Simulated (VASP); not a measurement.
# LiBr: single point with HSE06

Crystal: LiBr.

```
Li Br
1.0
     3.83946    0.00000    0.00000
    -1.91973    3.32507    0.00000
     0.00000    0.00000    6.42604
Li Br
2 2
Direct
  0.00000 0.00000 0.00000
  0.00000 0.00000 0.50000
  0.33333 0.66667 0.25000
  0.66667 0.33333 0.75000
```

The cell was built by a generator and needn't be a form met in nature.

| Quantity | Value |
| --- | --- |
| Program | VASP 6.6.1 |
| Task | single point |
| Functional | HSE06 |
| Potentials or basis | VASP PAW PBE potentials, release 64 (Li_sv, Br) |
| Cutoff | 520 eV |
| k mesh | 6 × 6 × 2 |
| Occupations | gaussian, width 0.01 eV |
| Spin | no spin polarisation |
| Dipole correction | no |
| Exchange at q = 0 | truncated |
| Grid for exact exchange (PRECFOCK) | Normal |
| Screening parameter | 0.2079 1/A |
| Further INCAR settings | ALGO = Normal; EDIFF = 1e-06; NBANDS = 18 |

| Property | Result |
| --- | --- |
| Band gap on the k mesh | 6.18 eV, direct |

Levels at points of the mesh, in eV from the valence-band top:
| k point | band 7 | band 8 | band 9 | band 10 | band 11 | band 12 | band 13 | band 14 |
| --- | --- | --- | --- | --- | --- | --- | --- | --- |
| (0.00, 0.00, 0.00) | -0.24 | -0.14 | 0.00 | 0.00 | 6.18 | 6.78 | 10.20 | 10.20 |
| (0.50, 0.00, 0.00) | -2.07 | -1.21 | -0.84 | -0.32 | 7.17 | 8.05 | 8.67 | 9.45 |
| (0.00, 0.00, 0.50) | -0.12 | -0.12 | -0.12 | -0.12 | 7.14 | 7.14 | 10.33 | 10.33 |
| (0.50, 0.00, 0.50) | -1.00 | -1.00 | -0.80 | -0.80 | 7.47 | 7.47 | 8.67 | 8.67 |

It took 11 min on 1 thread of Intel(R) Xeon(R) 6975P-C (Granite Rapids) (shared host), peak memory 0.32 GiB.

Caveat: the k mesh is coarse (spacing up to 0.49 Å⁻¹), so the values aren't converged, least of all with exact exchange.
